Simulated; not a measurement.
# Nb-Ti stack of (100) layers: phonons along a line and the smearing

Does Nb-Ti stack of (100) layers have a Kohn anomaly or a soft branch that a wide smearing hides? The first relaxation steps of the session are not shown, so no cell shown is the starting entry, unless a step says so.

Program: an electronic-structure code. Level of theory: DFT PBEsol, scalar-relativistic, plane waves, PAW. Results are calculated unless marked as measured.

## 1. The cell after earlier relaxation steps

The cell holds 2 atoms: 1 Nb and 1 Ti. Cell: a = 2.640 Å, b = 2.640 Å, c = 27.933 Å, α = 90.0°, β = 90.0°, γ = 90.0°. Vacuum lies along c.

## 2. Tight relaxation

Phonons are second derivatives about the minimum, so the remaining forces must be small: the thresholds are tightened. Earlier relaxation steps are not shown.

input.yaml reads:

```yaml
crystal:
  lattice:
    - [2.6398895083, 0.0, 0.0]
    - [0.0, 2.6398895083, 0.0]
    - [0.0, 0.0, 27.9332573082]
  atoms:
    - { symbol: Nb, position: [0.0, 0.0, 0.1952751142] }
    - { symbol: Ti, position: [0.5, 0.5, 0.2725052759] }
  periodic: [true, true, false]
kpoints:
  mp_grid: { grid: [12, 12, 1] }
hamiltonian:
  xc: pbesol
scf:
  occupations: { method: methfessel_paxton, width: 0.2 }
output:
  forces: true
  stress: true
  eigenvalues: true
  write_density: true
  write_potential: true
  elf: true
  volumetric_format: npy
relax:
  adjacent_minimum: "off"
  f_tol: 0.001
  max_steps: 60
  cell: { stress_2d_tol: 0.002 }
```

Started as:

```bash
dft run input.yaml --threads 4 --pin off --max-ram 8192MiB --backend cpu --events-out ev --progress --plain --runs-dir out
```

Numbers of over 12 decimals in the logs are rounded to 6 here.

The log of the run:

```text
[the first part of the log is left out]
  E_xc         = -270.366138
  E_vxc        = -332.957744  (∫ρ·V_xc dr)
  E_paw        = -4041.796782  (= ΣΔE_a)
  E_vpaw       = -281.784605  (= ΣTr[D̂ρ^β])
  E_aug_tail   = 0.000118  (compensation charges beyond the density's cutoff)
  E_ewald      = 20610.472933
  E_core_change = 0.328093  (= ΣΔE_core)
  E_smearing   = -0.004765  (= −TS)
  E_closure    = 0.000000  (closes the sum)
  Σ components = -6967.374387   (vs F -6967.374387, Δ=0.00e0)
--- Forces (eV/Å), atoms counted from 1 ---
  atom   1  Nb     0.00000000     0.00000000     0.00010626
  atom   2  Ti    -0.00000000    -0.00000000    -0.00010618
  max |Σ_I F_I| component: 7.28e-8 eV/Å
--- 2D stress c σ (N/m, compression-positive) ---
       -0.001567      -0.000000       0.000000
       -0.000000      -0.001567       0.000000
        0.000000       0.000000      -0.000000
  P = ½ c Tr σ = -0.0016 N/m
--- Band table (eV; the first three rows and the last of 28) ---
  k-point 0: bands = ["-60.8949", "-59.0726", "-37.4011", "-36.7733", "-36.7733", "-35.1352", "-34.2299", "-34.2299", "-9.6128", "-8.2654", "-7.5340", "-5.3954", "-5.2555", "-4.3504", "-3.2162", "-2.4453", "-2.4453"]
  k-point 1: bands = ["-60.8864", "-59.0561", "-37.3925", "-36.8352", "-36.7680", "-35.1208", "-34.3622", "-34.2186", "-9.4017", "-8.0771", "-7.3159", "-5.3138", "-5.2220", "-4.2539", "-3.4817", "-2.5517", "-2.4124"]
  k-point 2: bands = ["-60.8632", "-59.0107", "-37.3698", "-37.0011", "-36.7534", "-35.0822", "-34.7128", "-34.1876", "-8.8599", "-7.6861", "-6.5538", "-5.3826", "-4.9535", "-4.1778", "-3.8178", "-2.6762", "-2.3348"]
  k-point 27: bands = ["-60.6475", "-58.5724", "-37.5117", "-37.5117", "-37.1536", "-35.7617", "-35.7617", "-34.7360", "-8.8619", "-7.0713", "-6.4670", "-6.4670", "-2.9247", "-2.9247", "-1.8768", "-1.1804", "0.5253"]
--- Relaxed structure (4 steps of the walk, 3 accepted, 1 SCFs on fresh bases) ---
  F+E_penalty+E_count = -6967.37438701 eV   max|allowed force component| = 1.062e-4 eV/Å   (the final SCF, on the basis selected at the relaxed cell)
  cell:  # Å, volume = 194.7349 Å³
    - [2.640347, 0, 0]
    - [0, 2.640347, 0]
    - [0, 0, 27.9332573082]
  atoms:
    - { symbol: Nb, position: [0, 0, 0.195307] }
    - { symbol: Ti, position: [0.5, 0.5, 0.272474] }
```

It took 16 s on 4 threads of Arm Neoverse V2, shared host; peak memory 0.49 GiB; 62 s of CPU time.

Little changed from the start: no atom moved by 0.005 Å and no cell edge by 0.1 %.

This step gave:

* metallic on mesh: yes
* gap on the k-mesh: 0 eV

Electrostatic potential energy in the ca plane at fractional y = 0.500, with atoms of Ti within 0.2 Å of it. With pseudopotentials it is smooth inside the atoms' cores, unlike the true potential.

Ten even steps from '0' (-37 eV) to '9' (0 eV), each cell a mean:
```
99999999999988778888667889999999999999999999
99999999999998888885213689999999999999999999
99999999999999888862000478999999999999999999
99999999999999999850000278999999999999999999
99999999999999999861000378999999999999999999
99999999999998888874102589999999999999999999
99999999999998778887546789999999999999999999
99999999999988777888777899999999999999999999
```
Columns run along c (16.0 Å, from fractional 0.00 to 0.57 of the cell; values clipped at the 3rd and 97th percentile), rows up along a (2.6 Å). Atoms in or near the plane, at fractional coordinates: Ti at (0.27, 0.50).

Valence density in the ca plane at fractional y = 0.500, with atoms of Ti within 0.2 Å of it. It is the smooth field of the valence electrons, not physical close to the nuclei.

Ten steps, logarithmic in the rise over the least value, from '0' (0.00 × 1e0 e/Å³) to '9' (9.84 × 1e0 e/Å³), each cell a mean:
```
00000000000112333323332110000000000000000000
00000000000112222224665210000000000000000000
00000000000112222236897410000000000000000000
00000000000112222237998510000000000000000000
00000000000112222236998410000000000000000000
00000000000112222235776310000000000000000000
00000000000112233223443210000000000000000000
00000000000112333322222110000000000000000000
```
Columns run along c (16.0 Å, from fractional 0.00 to 0.57 of the cell), rows up along a (2.6 Å). Atoms in or near the plane, at fractional coordinates: Ti at (0.27, 0.50).

ELF in the ca plane at fractional y = 0.500, with atoms of Ti within 0.2 Å of it. It is the smooth field of the valence electrons, not physical close to the nuclei.

Ten even steps from '0' (0.00) to '9' (0.63), each cell a mean:
```
00000001235554445774322345421000000000000000
00000001246765445643675212211000000000000000
00000001357887667526879401110000000000000000
00000001368999888527518600000000000000000000
00000001368998777527749500110000000000000000
00000001356776556634898311210000000000000000
00000001245654445763443234321000000000000000
00000001235554445786322456531000000000000000
```
Columns run along c (16.0 Å, from fractional 0.00 to 0.57 of the cell), rows up along a (2.6 Å). Atoms in or near the plane, at fractional coordinates: Ti at (0.27, 0.50).

## 3. Phonons along a line: Fermi–Dirac smearing of 0.1 eV

The smearing blurs the Fermi surface that screens the phonons; a Fermi–Dirac width is an electronic temperature.

input.yaml reads:

```yaml
crystal:
  lattice:
    - [2.6403473895, 0.0, 0.0]
    - [0.0, 2.6403473895, 0.0]
    - [0.0, 0.0, 27.9332573082]
  atoms:
    - { symbol: Nb, position: [0.0, 0.0, 0.1953065443] }
    - { symbol: Ti, position: [0.5, 0.5, 0.2724738458] }
  periodic: [true, true, false]
kpoints:
  mp_grid: { grid: [20, 20, 1] }
hamiltonian:
  xc: pbesol
scf:
  occupations: { method: fermi_dirac, width: 0.1 }
output:
  eigenvalues: true
phonons:
  method: dfpt
  qpoints: [[0, 0, 0], [0.0, 0.25, 0.0], [0.0, 0.5, 0.0]]
```

The log of the run:

```text
[...]
Crystal: 2 atoms, lattice volume = 194.735 Å³
Basis set: ecut = 420 eV, 3817 PW (Γ), exchange–correlation on 36×36×384 points (8 copies of the dense FFT grid, shifted against one another)
Bands: 17, of which v1, the nominal top of the filled ones, is band 13 counted from 1 (12 counted from 0)
Symmetry: 8 space group operations
k-points: 66 of 400
[...]
SCF iter   1: F=—  HF=-6967.442505 eV  |F-HF|=—  |Δ(HF+E_count)|=         —  Δρ=5.52e-3  dr2=2.15e-1  ethr=1.77e-3  ⟨swp⟩=10.3  Hψ=8664  notcnv=0
[...]
SCF iter  12: F=-6967.421466 eV  HF=-6967.421466 eV  |F-HF|=2.54e-10  |Δ(HF+E_count)|=  3.86e-10  Δρ=3.97e-8  dr2=2.98e-12  ethr=1.00e-12  ⟨swp⟩=12.3  Hψ=8689  notcnv=0
SCF 1 converged in 12 iterations: F = -6967.421466 eV  dr2 = 2.98e-12
[...]
NSCF: frozen V_eff on 66 k-points
WARN: eigensolver did not converge in 11 slots of this pass, the one above among them; of largest residual over every band (k=9): 1 band(s) unlocked (lowest unlocked band 16, counted from 0; max residual 1.80e-3 eV among the unlocked bands, 1.80e-3 eV over every band); of lowest unlocked band (k=6): band 16
[...]
DFPT response loops at q = (0, 0, 0) (fractional): preconditioner auto → none (partly filled bands, converged f_vac=0.745); β = 0.50; Broyden in place of MSR1
[...]
SCF converged after 12 iterations
Free energy (F): -6967.421466 eV
[...]
Internal energy: -6967.334010 eV  (E = F + TS)
E sigma→0 (E₀):  -6967.377738 eV
Entropy (-TS):   -0.087456 eV (-43.728 meV/atom)
Fermi energy:    -4.541285 eV
[...]
--- Band table (eV; the first three rows and the last of 66) ---
  k-point 0: bands = [... 9 lower, -8.2948, -7.5532, -5.4504, -5.2734, -4.3796, -3.2427, -2.4844, -2.4844]
  k-point 1: bands = [... 9 lower, -8.2222, -7.4784, -5.4120, -5.2678, -4.3449, -3.3433, -2.5267, -2.4722]
  k-point 2: bands = [... 9 lower, -8.0343, -7.2307, -5.3432, -5.2234, -4.2393, -3.6141, -2.6232, -2.4383]
  k-point 65: bands = [... 9 lower, -7.1229, -6.4970, -6.4970, -2.9607, -2.9607, -1.9154, -1.2089, 0.4626]
--- Phonons (Γ-DFPT): 4 representative perturbations + reference (Σ response iterations 20) ---
  ASR residual: 1.064e-3 → 0.000e0 eV/Å²; symmetrization residual: 1.166e-5 eV/Å²
  ASR residual per site (eV/Å²): 5.09e-4 1.06e-3
  Γ frequencies (cm⁻¹): 0.00 0.00 0.00 111.53 111.53 219.13
  non-analytic LO–TO correction: not included (Born effective charges unavailable; polar crystals: no LO–TO splitting at Γ)
--- Phonons (arbitrary-q DFPT): 3 explicit q-points ---
  q = [0, 0, 0] (of the zone-centre solve; hermiticity 4.18e-6, symmetrization 1.79e-12): -0.00 0.00 0.00 111.53 111.53 219.13
  q = [0, 0.25, 0] (6 solved perturbations on 220 of 400 k-point pairs; hermiticity 2.76e-6, symmetrization 2.51e-9): -40.23 62.52 89.88 123.16 203.31 235.59
[...]
sum rule: each row above includes the acoustic sum rule's correction from the zone centre's row sums; it moved no ω² by more than (2.46 cm⁻¹)²
```

Elapsed: 3.3 min, on 4 threads; peak memory 1.8 GiB.

Reading the cycles: dr2 is the Hartree energy of the density residual (eV), the measure of convergence; HF is the Harris–Foulkes estimate of the energy, which meets the free energy F at convergence.

Each wavevector solved by linear response. Table of frequency by |q| along the line:

```
|q| along the line (Å⁻¹)  mode 1 (cm⁻¹)  mode 2 (cm⁻¹)  mode 3 (cm⁻¹)  mode 4 (cm⁻¹)  mode 5 (cm⁻¹)  mode 6 (cm⁻¹)
                   0.000              0              0              0            112            112            219
                   0.595          -40.2           62.5           89.9            123            203            236
                   1.190          -41.5           77.2            139            183            274            293
```

## 4. Phonons along a line: Fermi–Dirac smearing of 0.25 eV

The smearing blurs the Fermi surface that screens the phonons; a Fermi–Dirac width is an electronic temperature.

Edit input.yaml of step 3 so:

```diff
@@ -14,3 +14,3 @@
 scf:
-  occupations: { method: fermi_dirac, width: 0.1 }
+  occupations: { method: fermi_dirac, width: 0.25 }
 output:
```

Wider smearing eases the sum over k-points of a metal but moves the result away from its zero-temperature value.

The log of the run:

```text
band count auto-derived: 19 (N_el = 25.0; filled up to band 13; 17 by the electrons, moments and atoms)
[...]
Crystal: 2 atoms, lattice volume = 194.735 Å³
Basis set: ecut = 420 eV, 3817 PW (Γ), exchange–correlation on 36×36×384 points (8 copies of the dense FFT grid, shifted against one another)
Bands: 19, of which v1, the nominal top of the filled ones, is band 13 counted from 1 (12 counted from 0)
Symmetry: 8 space group operations
k-points: 66 of 400
[...]
SCF iter   1: F=—  HF=-6967.663993 eV  |F-HF|=—  |Δ(HF+E_count)|=         —  Δρ=5.06e-3  dr2=2.18e-1  ethr=1.77e-3  ⟨swp⟩=10.1  Hψ=9497  notcnv=0
[...]
SCF iter  12: F=-6967.645599 eV  HF=-6967.645599 eV  |F-HF|=8.91e-11  |Δ(HF+E_count)|=   4.98e-9  Δρ=2.53e-8  dr2=2.70e-12  ethr=1.00e-12  ⟨swp⟩=13.7  Hψ=9029  notcnv=0
SCF 1 converged in 12 iterations: F = -6967.645599 eV  dr2 = 2.70e-12
[...]
SCF converged after 12 iterations
Free energy (F): -6967.645599 eV
[...]
Internal energy: -6967.112958 eV  (E = F + TS)
E sigma→0 (E₀):  -6967.379279 eV
Entropy (-TS):   -0.532641 eV (-266.320 meV/atom)
Fermi energy:    -4.576703 eV
[...]
--- Band table (eV; the first three rows and the last of 66) ---
  k-point 0: bands = [... 9 lower, -8.3145, -7.5686, -5.4626, -5.2958, -4.4011, -3.2584, -2.4935, -2.4935, ... 2 higher]
  k-point 1: bands = [... 9 lower, -8.2419, -7.4938, -5.4242, -5.2899, -4.3662, -3.3589, -2.5363, -2.4813, ... 2 higher]
  k-point 2: bands = [... 9 lower, -8.0536, -7.2461, -5.3582, -5.2422, -4.2606, -3.6291, -2.6340, -2.4473, ... 2 higher]
  k-point 65: bands = [... 9 lower, -7.1394, -6.5107, -6.5107, -2.9738, -2.9738, -1.9257, -1.2223, 0.4589, ... 2 higher]
[...]
ASR residual: 5.179e-3 → 0.000e0 eV/Å²; symmetrization residual: 2.491e-5 eV/Å²
  ASR residual per site (eV/Å²): 2.16e-3 5.18e-3
  Γ frequencies (cm⁻¹): 0.00 0.00 0.00 109.07 109.07 224.41
[...]
--- Phonons (arbitrary-q DFPT): 3 explicit q-points ---
[...]
```

The job ended after 3.8 min (4 threads; peak memory 1.9 GiB; 15 min of CPU time).

Each wavevector solved by linear response. The frequency by |q| along the line:

```
|q| along the line (Å⁻¹)  mode 1 (cm⁻¹)  mode 2 (cm⁻¹)  mode 3 (cm⁻¹)  mode 4 (cm⁻¹)  mode 5 (cm⁻¹)  mode 6 (cm⁻¹)
                   0.000              0              0              0            109            109            224
                   0.595          -42.3           62.9           80.2            135            204            236
                   1.190          -49.5           63.7            133            181            268            287
```

Against step 3 (now smearing width 0.25 eV), the free energy moves by -112.1 meV an atom.

(Continued in part 2 of 2.)

[Logs are printed without paths, hosts, clocks, repeated set-up lines and the standing remarks that a program may print on its own settings, such as how far it seeks lower states.]

[Hosts, paths, dates, database ids (printed as entryN), source tags and the programs' standing remarks are cut or masked in the printed files.]
